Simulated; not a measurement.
# In6Se6 sheet: levels of theory

The task, for In6Se6 sheet: compare levels of theory.

Program: an electronic-structure code. Level of theory: DFT LDA, scalar-relativistic, plane waves, PAW, and further levels as typed in the inputs. These are calculated values, not measurements.

### Step 1. The structure to begin with

The structure is trigonal, space group P3m1 (No. 156). The conventional cell has a = 4.000 Å, b = 4.000 Å, c = 39.875 Å, α = 90.00°, β = 90.00°, γ = 120.00°. Se (site symmetry 3m) has 3 In at 2.62 Å as nearest neighbours. In (site symmetry 3m) has 3 Se at 2.62 Å and 1 In at 2.74 Å as nearest neighbours. Around In (site symmetry 3m) lie 3 Se at 2.63 Å and 1 In at 2.74 Å. Around Se (site symmetry 3m) lie 3 In at 2.63 Å. Only part of the 12 independent sites is listed.

Structure file:

```xyz
12
Lattice="4.0000 0.0000 0.0000 -2.0000 3.4641 0.0000 0.0000 0.0000 39.8754" Properties=species:S:1:pos:R:3 pbc="T T T"
Se    0.0000    2.3094    9.0000
In    0.0000    0.0000   10.2476
In    0.0000    0.0000   12.9901
Se    0.0000    2.3094   14.2429
Se    0.0000    0.0000   17.3160
In    2.0000    1.1547   18.5670
In    2.0000    1.1547   21.3107
Se    2.0000    3.4641   22.5629
Se    2.0000    1.1547   25.6338
In    0.0000    2.3094   26.8855
In    0.0000    2.3094   29.6277
Se    2.0000    1.1547   30.8754
```

### Step 2. Single point: In6Se6 sheet, no spin

input.yaml reads:

```yaml
crystal:
  lattice:
    - [4.0, 0.0, 0.0]
    - [-2.0, 3.4641016151, 0.0]
    - [0.0, 0.0, 39.87541632]
  atoms:
    - { symbol: Se, position: [0.333333, 0.666667, 0.2257029727] }
    - { symbol: In, position: [0.0, 0.0, 0.2569898586] }
    - { symbol: In, position: [0.0, 0.0, 0.3257682672] }
    - { symbol: Se, position: [0.333333, 0.666667, 0.3571844518] }
    - { symbol: Se, position: [0.0, 0.0, 0.4342533059] }
    - { symbol: In, position: [0.666667, 0.333333, 0.4656252567] }
    - { symbol: In, position: [0.666667, 0.333333, 0.5344325875] }
    - { symbol: Se, position: [1.0, 1.0, 0.5658351617] }
    - { symbol: Se, position: [0.666667, 0.333333, 0.6428461715] }
    - { symbol: In, position: [0.333333, 0.666667, 0.6742368367] }
    - { symbol: In, position: [0.333333, 0.666667, 0.7430067388] }
    - { symbol: Se, position: [0.666667, 0.333333, 0.7742970273] }
  periodic: [true, true, false]
scf:
  occupations: { method: gaussian, width: 0.01 }
  n_extra_bands: 6
output:
  eigenvalues: true
  eigenstates:
    kpoints:
      - [0.0, 0.0, 0.0]
      - [0.016667, 0.016667, 0.0]
      - [0.033333, 0.033333, 0.0]
      - [0.05, 0.05, 0.0]
      - [0.066667, 0.066667, 0.0]
      - [0.083333, 0.083333, 0.0]
      - [0.1, 0.1, 0.0]
      - [0.133333, 0.133333, 0.0]
      - [0.166667, 0.166667, 0.0]
      - [0.05, 0.0, 0.0]
      - [0.1, 0.0, 0.0]
      - [0.15, 0.0, 0.0]
    top_band: c3
    e_range: [-3, 4]
  write_density: true
  write_potential: true
  elf: true
  volumetric_format: npy
kpoints:
  mp_grid: { grid: [9, 9, 1] }
hamiltonian:
  xc: lda
```

Launch:

```sh
dft run input.yaml --threads 8 --pin off --max-ram 24576MiB --backend cpu --events-out ev --progress --plain --runs-dir out
```

What it wrote:

```text
Warning: crystal.periodic: the lattice vector that does not repeat stood 0.000° off the slab's normal, 39.875 Å along it as the deck builds it. The run solves the slab on a vector along the normal, 67.551 Å long, with every atom where it was (on the deck's vector they left 18.00 Å outside them, and the widest stretch free of ions among them is 3.07 Å). A fractional position that the run reports is one of the run's cell, which starts as this one, and not of the deck's: it goes into a deck with that cell's vectors. The slab on that cell runs as it stands in a deck that lists each atom with its symbol and moment, types crystal.periodic and leaves out crystal.checkpoint, crystal.saddle_side, crystal.structure_sha256, crystal.space_group, crystal.setting, crystal.reduce_to_primitive, crystal.supercell, crystal.defects and each atom's wyckoff. Where those keys changed the vectors of the plane, lay the indices of each lattice_plane and lattice_line anew on these rows. Along the normal they count this vector already. An outside_sphere can name other atoms there (type this run's as sites). In the order of the run's atom list the slab is: crystal.lattice: [[4.0, 0.0, 0.0], [-2.0, 3.4641016151, 0.0], [0.0, -0.0, 67.55083263570363]]; position: [0.333333, 0.666667, 0.13323299876421052]; position: [0.0, 0.0, 0.15170172153106268]; position: [0.0, 0.0, 0.19230177884704752]; position: [0.333333, 0.666667, 0.21084682694241103]; position: [0.0, 0.0, 0.2563407538509972]; position: [0.6666670000000001, 0.333333, 0.2748596906295701]; position: [0.6666670000000001, 0.333333, 0.3154768207886406]; position: [1.0, 1.0, 0.33401383463268386]; position: [0.6666670000000001, 0.333333, 0.3794736159141291]; position: [0.333333, 0.666667, 0.39800359984729755]; position: [0.333333, 0.666667, 0.4385986357562073]; position: [0.6666670000000001, 0.333333, 0.45706936708588947];
Warning: the atoms were moved onto the symmetric positions of the space group found under crystal.symmetry.tolerance 1.0e-5 (fractional; no operation is sought that the atoms, as they stand in a round, miss by more than twice it, and no atom is moved by as much as it), and the run uses the moved positions. Before a round's move an operation carried an atom to 4.00e-6 Å from where it should land, the largest such distance. Atom 0 (counting from 0) moved farthest, by 2.31e-6 Å; the longest move in fractions of the cell, of whichever atom, is 0.04 of the tolerance, in 1 round. To run the atoms as typed, lower crystal.symmetry.tolerance until the operations that they miss are no longer found, or set crystal.symmetry.detect: false (a key that needs symmetry detection or time reversal refuses this as the deck is read). The cell that the run holds for the slab and the positions used, fractions of it, in the order of the run's atom list, to be typed as slab_cell_height_set says: crystal.lattice: [[3.9999999999782023, 0.0, 0.0], [-1.9999999999891012, 3.4641016151188775, 0.0], [0.0, 0.0, 67.55083263570363]]; position: [0.33333333333333337, 0.6666666666666666, 0.13323299876421052]; position: [0.0, 0.0, 0.15170172153106268]; position: [0.0, 0.0, 0.19230177884704752]; position: [0.33333333333333337, 0.6666666666666666, 0.21084682694241103]; position: [0.0, 0.0, 0.2563407538509972]; position: [0.6666666666666667, 0.33333333333333337, 0.2748596906295701]; position: [0.6666666666666667, 0.33333333333333337, 0.3154768207886406]; position: [1.0, 1.0, 0.33401383463268386]; position: [0.6666666666666667, 0.33333333333333337, 0.3794736159141291]; position: [0.33333333333333337, 0.6666666666666666, 0.39800359984729755]; position: [0.33333333333333337, 0.6666666666666666, 0.4385986357562073]; position: [0.6666666666666667, 0.33333333333333337, 0.45706936708588947]; The lattice was moved too: crystal.lattice keeps the space group found at crystal.symmetry.tolerance 1.0e-5 only nearly: the operation that it misses by the most changes a squared length by the fraction 1.89e-11. The run uses the lattice that is a stretch of the typed one, with no rotation, onto the one that keeps every operation to a double's rounding (on a very oblique basis the stretch itself rounds by more); the deck's lattice vector that moved farthest moved by 2.18e-11 Å. To run the lattice as typed, set crystal.symmetry.detect: false, as for the atoms. crystal.lattice made exact, in Å and degrees: [[3.9999999999782023, 0.0, 0.0], [-1.9999999999891012, 3.4641016151188775, 0.0], [0.0, 0.0, 67.55083263570363]]. It is of the cell that the run set for the slab: pasted over the deck's crystal.lattice together with the atoms' positions on it (this notice's atoms.positions_frac where the atoms moved, else slab_cell_height_set's deck.positions_frac) it runs the same cell (given as lengths and angles, that cell in the form's own orientation, a rigid turn of the misfit's size from the one run here, for which a checkpoint.post_process_only pass over this run's state can be refused: where this run relaxes nothing, give such a pass this deck's own crystal.lattice, as typed; behind a relaxation, as crystal.lattice, the state's own cell, identity.cell in its checkpoint.json), and a matrix so pasted ends this notice, except on a very skew basis of the lattice, where the rounding of the pasted numbers themselves can read as a misfit: the cell is then moved again, and that move is told again. The lattice as run is in this notice's lattice.as_run_ang field (Run.prep()["deck_notices"] in Python, the deck_notice line of an events file, deck_notices of dft run --dry-run=json, or deck_notices in record.json in the deck's checkpoint.write directory).
Warning: RAYON_NUM_THREADS=8 ignored (pool sized by the plan → 8); use --threads N
crystal.periodic: the lattice vector that does not repeat stood 0.000° off the slab's normal, 39.875 Å along it as the deck builds it. The run solves the slab on a vector along the normal, 67.551 Å long, with every atom where it was (on the deck's vector they left 18.00 Å outside them, and the widest stretch free of ions among them is 3.07 Å). A fractional position that the run reports is one of the run's cell, which starts as this one, and not of the deck's: it goes into a deck with that cell's vectors. The slab on that cell runs as it stands in a deck that lists each atom with its symbol and moment, types crystal.periodic and leaves out crystal.checkpoint, crystal.saddle_side, crystal.structure_sha256, crystal.space_group, crystal.setting, crystal.reduce_to_primitive, crystal.supercell, crystal.defects and each atom's wyckoff. Where those keys changed the vectors of the plane, lay the indices of each lattice_plane and lattice_line anew on these rows. Along the normal they count this vector already. An outside_sphere can name other atoms there (type this run's as sites). In the order of the run's atom list the slab is: crystal.lattice: [[4.0, 0.0, 0.0], [-2.0, 3.4641016151, 0.0], [0.0, -0.0, 67.55083263570363]]; position: [0.333333, 0.666667, 0.13323299876421052]; position: [0.0, 0.0, 0.15170172153106268]; position: [0.0, 0.0, 0.19230177884704752]; position: [0.333333, 0.666667, 0.21084682694241103]; position: [0.0, 0.0, 0.2563407538509972]; position: [0.6666670000000001, 0.333333, 0.2748596906295701]; position: [0.6666670000000001, 0.333333, 0.3154768207886406]; position: [1.0, 1.0, 0.33401383463268386]; position: [0.6666670000000001, 0.333333, 0.3794736159141291]; position: [0.333333, 0.666667, 0.39800359984729755]; position: [0.333333, 0.666667, 0.4385986357562073]; position: [0.6666670000000001, 0.333333, 0.45706936708588947];
scf.n_extra_bands = 6 over 87 filled bands (N_el = 174.0): the run solves 93 bands
Engine: dft, x86_64-unknown-linux-gnu
Pseudopotentials: kind: paw
Pseudopotential: Se, paw, valence charge 16, recommended cutoff 420 eV (normal), Se.paw
Pseudopotential: In, paw, valence charge 13, recommended cutoff 420 eV (normal), In.paw
Functional definition: SPW92
  exchange = slater_x
  correlation = pw_c
Crystal: 12 atoms, lattice volume = 936.012 Å³
Basis set: ecut = 420 eV, 18405 PW (Γ)
Bands: 93, of which v1, the nominal top of the filled ones, is band 87 counted from 1 (86 counted from 0)
Symmetry: 6 space group operations
Space group: P3m1 (ITA 156), of the structure as read, at distance tolerance 9.8e-5 Å
k-points: 12 of 81 (time reversal used)
Non-local potential: Se, projectors of the file, l = 0: 2, l = 1: 2, l = 2: 3, l = 3: 1
Non-local potential: In, projectors of the file, l = 0: 2, l = 1: 2, l = 2: 2, l = 3: 2
PAW form: soft (Blöchl's): semilocal exchange-correlation on the pseudo side does not see the compensation charge
PAW frozen core: Se, regenerated for the run's functional, and the local potential with it (the file was generated under x = pbe(κ = 0.804, μ = 0.2195149727645171), c = pbe(β = 0.06672455060314922))
PAW frozen core: In, regenerated for the run's functional, and the local potential with it (the file was generated under x = pbe(κ = 0.804, μ = 0.2195149727645171), c = pbe(β = 0.06672455060314922))
PAW one-centre angular grid: Se, 590 points (default); XC on 64 Gauss nodes
PAW one-centre angular grid: In, 590 points (default); XC on 64 Gauss nodes
Initial density: superposition of atomic densities (neutral atoms: chi_scale 0, normalization atom), corrected by the library's trained network
Initial wavefunctions: pseudopotential atomic-orbital guess
Functional: x = slater, c = lda
SCF iter   1: F=—  HF=-65048.138274 eV  |F-HF|=—  |Δ(HF+E_count)|=         —  Δρ=4.21e-3  dr2=2.40e-1  ethr=1.77e-3  ⟨swp⟩=9.7  Hψ=5683  notcnv=0
preconditioner: auto → Resta (q_TF=auto, 2.061 Å⁻¹)  ε∞=2.1  [insulator: Δε(μ)=0.690 eV  Ē_g=12.175 eV  σ=0.010 eV  W_gap=1.00  n_scr=170 (ndim 8)  ℏωp=13.0 eV  f_vac=0.629  D(μ)=0.00/eV (n_scr^D=0)  ε∞_Penn≈2.1  vacuum switching on, ρ_ref=1.1e-2 e/Å³]
SCF iter   2: F=—  HF=-65048.094757 eV  |F-HF|=—  |Δ(HF+E_count)|=   4.35e-2  Δρ=1.89e-3  dr2=1.34e-1  ethr=1.38e-4  ⟨swp⟩=3.8  Hψ=2348  notcnv=0  defer=18
SCF iter   3: F=—  HF=-65048.086243 eV  |F-HF|=—  |Δ(HF+E_count)|=   8.51e-3  Δρ=1.23e-3  dr2=7.19e-2  ethr=7.71e-5  ⟨swp⟩=5.3  Hψ=1890  notcnv=0  defer=19
SCF iter   4: F=—  HF=-65048.079983 eV  |F-HF|=—  |Δ(HF+E_count)|=   6.26e-3  Δρ=6.41e-4  dr2=7.21e-3  ethr=4.13e-5  ⟨swp⟩=4.4  Hψ=1659  notcnv=0  defer=19
SCF iter   5: F=—  HF=-65048.079102 eV  |F-HF|=—  |Δ(HF+E_count)|=   8.81e-4  Δρ=2.63e-4  dr2=1.11e-3  ethr=4.14e-6  ⟨swp⟩=4.4  Hψ=2044  notcnv=0  defer=21
SCF iter   6: F=—  HF=-65048.079247 eV  |F-HF|=—  |Δ(HF+E_count)|=   1.44e-4  Δρ=1.32e-4  dr2=2.55e-3  ethr=6.39e-7  ⟨swp⟩=5.4  Hψ=2228  notcnv=0  defer=21
SCF iter   7: F=—  HF=-65048.079040 eV  |F-HF|=—  |Δ(HF+E_count)|=   2.06e-4  Δρ=3.34e-5  dr2=3.46e-5  ethr=6.39e-7  ⟨swp⟩=4.4  Hψ=1597  notcnv=0  defer=20
SCF iter   8: F=—  HF=-65048.079131 eV  |F-HF|=—  |Δ(HF+E_count)|=   9.10e-5  Δρ=1.58e-5  dr2=3.43e-6  ethr=1.99e-8  ⟨swp⟩=2.9  Hψ=2050  notcnv=0  defer=21
SCF iter   9: F=—  HF=-65048.079131 eV  |F-HF|=—  |Δ(HF+E_count)|=   1.92e-7  Δρ=8.84e-6  dr2=2.37e-6  ethr=1.97e-9  ⟨swp⟩=3.2  Hψ=2405  notcnv=0  defer=20
SCF iter  10: F=—  HF=-65048.079131 eV  |F-HF|=—  |Δ(HF+E_count)|=   3.65e-7  Δρ=4.32e-6  dr2=7.70e-7  ethr=1.36e-9  ⟨swp⟩=2.5  Hψ=1803  notcnv=0  defer=19
SCF iter  11: F=—  HF=-65048.079131 eV  |F-HF|=—  |Δ(HF+E_count)|=   1.03e-7  Δρ=1.98e-6  dr2=2.11e-7  ethr=4.42e-10  ⟨swp⟩=2.8  Hψ=1891  notcnv=0  defer=19
SCF iter  12: F=-65048.079131 eV  HF=-65048.079131 eV  |F-HF|=9.29e-9  |Δ(HF+E_count)|=   1.63e-8  Δρ=8.12e-7  dr2=1.59e-8  ethr=5.75e-11  ⟨swp⟩=12.1  Hψ=3611  notcnv=0
SCF 1 converged in 12 iterations: F = -65048.079131 eV  dr2 = 1.59e-8
NSCF: frozen V_eff on 12 k-points
WARN: The output density's exchange-correlation potential varies sharply where the density is thin. Do not read a vacuum level from v_tot or v_xc, or from such a field of the output density. On a cell that repeats whose density bears no net charge and no dipole along the vacuum's axis use v_es (v_loc + v_h of the components); under efield.dipole_correction with no amplitude use v_es + v_field, which holds any external_charges[].barrier, or the levels of the report's work_function block, which leave it out; under a non-zero efield.amplitude the vacuum is tilted and has no level; on a cell that repeats and bears such a dipole with no correction it is tilted too, and efield.dipole_correction with no amplitude gives each side of its ramp a level where efield: is served; in a cell that repeats whose density bears a net charge (total_charge, or a fill off its count) it is curved and has none; of a slab under crystal.periodic whose density bears no net charge use v_es, which has a level on each side, short of where the two are joined; of another it falls or rises all the way out and has none; of a slab beside external_charges read slab_vacuum_level instead, which it has where they leave it neutral. The grid or the basis barely resolves most such structure, and the values can differ between equally converged runs; as a rule a tighter scf.convergence.dr2_threshold does not remove it. Where the density itself ripples (under the LDA too) a higher basis.ecutwfc lessens it. The files hold the spikes' plane waves up to the density's cutoff. Files: v_tot_of_output_density and the like, and their columns of v_z.tsv (output.write_potential); v_xc_of_output_density and the like, and their columns of v_comp_z.tsv (output.write_potential_components). Measured: with its Gaussian average of σ = 0.25 Å subtracted twice, the exchange-correlation potential is over 0.1 eV at 116 of the grid points where the equally averaged density (valence and model cores) is under 1e-3 e/Å³, and 0.214 eV at the most among them, at an averaged density of 1.8e-5 e/Å³. The input density's (outcome.potential() and, of a run that writes arrays, v_tot and v_xc) is over 0.1 eV, so measured, at 118 points of its own thin density, 0.213 eV at the most. See output.write_potential in the manual, Limitations
SCF converged after 12 iterations
Free energy (F): -65048.079131 eV
Harris-Foulkes:  -65048.079131 eV  (|F-HF|=9.29e-9)
Internal energy: -65048.079131 eV  (E = F + TS)
E sigma→0 (E₀):  -65048.079131 eV
Fermi energy:    -5.296294 eV
--- Per-component energies (eV) ---
  E_band       = -4958.893015
  E_kinetic    = 2178.173378
  E_local      = -1733613.382657  (includes V_loc(G=0)·N_el)
  E_nonlocal   = -1313.592157
  E_hartree    = 864763.382272
  E_xc         = -1901.494191
  E_vxc        = -1195.952012  (∫ρ·V_xc dr)
  E_paw        = -35055.492054  (= ΣΔE_a)
  E_vpaw       = -540.938076  (= ΣTr[D̂ρ^β])
  E_aug_tail   = -0.003513  (compensation charges beyond the density's cutoff)
  E_ewald      = 839879.318399
  E_core_change = 15.011392  (= ΣΔE_core)
  E_smearing   = -0.000000  (= −TS)
  E_closure    = 0.000000  (closes the sum)
  Σ components = -65048.079131   (vs F -65048.079131, Δ=0.00e0)
--- Band table (eV; the first three rows and the last of 12) ---
  k-point 0: bands = ["-53.0915", "-53.0915", "-53.0890", "-53.0890", "-53.0833", "-53.0833", "-53.0828", "-53.0828", "-53.0647", "-53.0647", "-53.0616", "-53.0616", "-53.0589", "-53.0589", "-53.0578", "-53.0578", "-53.0523", "-53.0523", "-53.0508", "-53.0508", "-53.0469", "-53.0462", "-53.0407", "-53.0389", "-53.0274", "-53.0274", "-53.0247", "-53.0247", "-53.0136", "-53.0110", "-20.2205", "-20.2158", "-20.2124", "-19.9972", "-19.9972", "-19.9922", "-19.9922", "-19.9884", "-19.9884", "-19.8947", "-19.8947", "-19.8897", "-19.8897", "-19.8879", "-19.8879", "-19.8856", "-19.8856", "-19.8825", "-19.8825", "-19.8787", "-19.8787", "-19.7126", "-19.7013", "-19.6972", "-19.6897", "-19.6897", "-19.6838", "-19.6838", "-19.6797", "-19.6797", "-19.0427", "-18.9723", "-18.8607", "-18.7962", "-18.6964", "-18.6383", "-11.8205", "-11.6904", "-11.5702", "-9.5963", "-9.2649", "-8.9473", "-6.7971", "-6.7971", "-6.7620", "-6.7603", "-6.7603", "-6.6765", "-6.6765", "-6.6577", "-6.6577", "-6.5967", "-6.5967", "-6.5654", "-6.5654", "-6.2737", "-5.6945", "-4.9507", "-4.4430", "-4.0226", "-3.4792", "-3.4548", "-3.4387"]
[... 3 lines left out ...]
```

Wall time 40 s (8 threads of Intel Xeon Platinum 8488C (Sapphire Rapids), shared host); peak memory 4.1 GiB.

Density in a lattice plane of the grid's cell (edges 4.00 and 67.55 Å, at 0.000 of the third edge), which holds In and Se.

Ten even steps from '0' (0.00 e/Å³) to '9' (11.99 e/Å³):
```
000000
000000
000000
000000
000000
000000
000000
000000
000000
000000
000000
000000
000000
000000
900000
300000
920002
000000
000000
000000
```
Columns run along the first of these edges and rows up along the second, over one cell in 6 and 20 even steps from the bottom left corner. Atoms in the plane (fractional): In at (0.00, 0.15), In at (0.00, 0.19), Se at (0.00, 0.26), Se at (0.00, 0.33).

ELF in the same plane.

Values, 12 rows by 6 columns:
```
0.00 0.00 0.00 0.00 0.00 0.00
0.00 0.00 0.00 0.00 0.00 0.00
0.00 0.00 0.00 0.00 0.00 0.00
0.00 0.00 0.00 0.00 0.00 0.00
0.00 0.00 0.00 0.00 0.00 0.00
0.00 0.00 0.00 0.01 0.00 0.00
0.02 0.07 0.29 0.39 0.29 0.07
0.11 0.73 0.58 0.12 0.58 0.73
0.57 0.81 0.53 0.05 0.53 0.81
0.30 0.35 0.27 0.04 0.27 0.35
0.00 0.00 0.00 0.00 0.00 0.00
0.00 0.00 0.00 0.00 0.00 0.00
```
Columns run along the first of these edges and rows up along the second, over one cell in 6 and 12 even steps from the bottom left corner. Atoms in the plane (fractional): In at (0.00, 0.15), In at (0.00, 0.19), Se at (0.00, 0.26), Se at (0.00, 0.33).

Both are smooth fields of the valence electrons: close to the nuclei they are not physical.

Outside the cores ELF peaks at 0.88 beside Se, off the lines to its neighbours, 0.9 Å from Se; 0.81 on the Se–In line, 0.9 Å from Se; 0.81 in the shell around Se, 0.8 Å from Se.

(Part 1 of 2 ends here.)
